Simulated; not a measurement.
**Equation of state of vanadium, bcc**

Level of theory: DFT, PBE, plane waves (420 eV) with PAW, scalar-relativistic.

The cell is scaled uniformly from the relaxed one, with fractional coordinates and shape fixed. Energies are extrapolated to zero smearing, pressures are those at the given smearing. Magnetic state: non-magnetic.

| V (Å³/atom) | E − E₀ (meV/atom) | P (GPa) |
| --- | --- | --- |
| 11.834 | 135.6 | 29.87 |
| 12.372 | 56.3 | 17.99 |
| 12.910 | 13.2 | 8.21 |
| 13.448 | 0.0 | 0.14 |
| 13.986 | 11.4 | -6.51 |
| 14.524 | 43.2 | -11.98 |
| 15.062 | 91.6 | -16.47 |

Question: Fit a third-order Birch-Murnaghan equation.

Answer: V₀ = 13.45 Å³/atom, B₀ = 182 GPa, B₀′ = 3.8.

Timing: 7 timed runs behind this (PBE equation of state) needed 3 to 3.4 s of wall time each (median 3.1 s), on 4 threads (processor not recorded). The program was a development build.
